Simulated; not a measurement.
**AlO: from a trial structure to a relaxed crystal**

Computed with DFT PBE, scalar-relativistic, plane waves, PAW. Cutoff 420 eV, Γ-centred k mesh, Gaussian smearing, no spin polarisation in the final step.

AlO was placed on the sites of a reported HCl cell (Cmc2_1, No. 36), with Al in place of H, O in place of Cl, at a guessed volume.

```yaml
crystal:
  lattice:
    - [2.61854, -2.27150, 0.00000]
    - [2.61854, 2.27150, 0.00000]
    - [0.00000, 0.00000, 4.83070]
  atoms:
    - { symbol: Al, position: [0.91900, 0.08100, 0.83000] }
    - { symbol: Al, position: [0.08100, 0.91900, 0.33000] }
    - { symbol: O, position: [0.75000, 0.25000, 0.00000] }
    - { symbol: O, position: [0.25000, 0.75000, 0.50000] }
```

Cell and atoms relax at zero pressure; the relaxation can't lower the symmetry of the start. After a coarse first stage the cell is made exact in the group found at 0.06 Å.

Energies over the elements count from the elements' standard structures at the same level (O₂ as a molecule), with no empirical corrections.

Question: Describe the relaxed structure.

Answer: It ends in P6_3mc (No. 186). Conventional cell: a = 2.937 Å, c = 10.845 Å. Al is coordinated by 3 O at 1.83 Å; around O lie 3 Al at 1.83 Å.

```xyz
4
Lattice="2.9368 0.0000 0.0000 -1.4684 2.5433 0.0000 0.0000 0.0000 10.8450" Properties=species:S:1:pos:R:3 pbc="T T T"
Al    1.4684    0.8478    2.1297
Al    0.0000    1.6955    7.5522
O     1.4684    0.8478    6.8716
O     0.0000    1.6955    1.4491
```

Question: What are its volume, energy, density and gap?

Answer: The volume per atom is 20.3 Å³, the density is 1.8 g/cm³ and the energy over the elements is -1.78 eV/atom. The gap on the 18×18×4 mesh is 0 eV (a metal).

The final run used a 18×18×4 mesh on its 4-atom cell and 0.10 eV smearing. For metals, differences of a few meV/atom aren't resolved. Weakly bound directions are ill-defined at this level, which has no dispersion term. A structure relaxed within its symmetry needn't be a true minimum.

Cost: 4 runs of about 7.8 core-minutes in all, on Intel Xeon 6975P-C (Granite Rapids) (shared hosts).